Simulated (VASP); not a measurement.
Crystal: CaHg.

```
CELL_PARAMETERS angstrom
0.00000 2.94000 2.94000
2.94000 0.00000 2.94000
2.94000 2.94000 0.00000
ATOMIC_POSITIONS crystal
Ca 0.50000 0.50000 0.50000
Hg 0.00000 0.00000 0.00000
```

The cell was built by a generator and needn't be a form met in nature.

The cell isn't the ideal one: species swapped into the SnSb type (Fm-3m, No. 225).

| Quantity | Value |
| --- | --- |
| Program | VASP 6.6.1 |
| Task | relaxation of cell and atoms |
| Functional | PBE |
| Potentials or basis | VASP PAW PBE potentials, release 64 (Ca_sv, Hg) |
| Cutoff | 600 eV |
| k mesh | 6 × 6 × 6 |
| Occupations | gaussian, width 0.1 eV |
| Spin | no spin polarisation |

At the start: pressure 10.7 GPa; volume 25.41 Å³/atom.

Q: How do energy, volume and symmetry change on relaxing?

A: Over 3 steps the energy falls by 173.6 meV/atom and the volume is 31.72 Å³/atom (+24.8 %); space group Fm-3m (No. 225, to 0.05 Å).

The path:
| step | energy change (eV) | largest force (eV/Å) | pressure (GPa) | volume (Å³) |
| --- | --- | --- | --- | --- |
| 1 | 0.0000 | 0.0000 | 10.72 | 50.82 |
| 2 | -0.3462 | 0.0000 | -0.38 | 64.39 |
| 3 | -0.3472 | 0.0000 | 0.04 | 63.43 |

Final structure:
```yaml
crystal:
  lattice:
    - [0.00000, 3.16535, 3.16535]
    - [3.16535, 0.00000, 3.16535]
    - [3.16535, 3.16535, 0.00000]
  atoms:
    - { symbol: Ca, position: [0.50000, 0.50000, 0.50000] }
    - { symbol: Hg, position: [0.00000, 0.00000, 0.00000] }
```

Caveat: the volume moved by over 15 % at a fixed basis, so the end points are rough.

Run time: the PBE cell relaxation behind this (2 atoms in its input) took 22 s (wall time) on one MPI rank of Intel Xeon 6975P-C (Granite Rapids). Command: `mpirun -np 1 vasp_std > vasp.out`. The host was shared, so the time is rough.
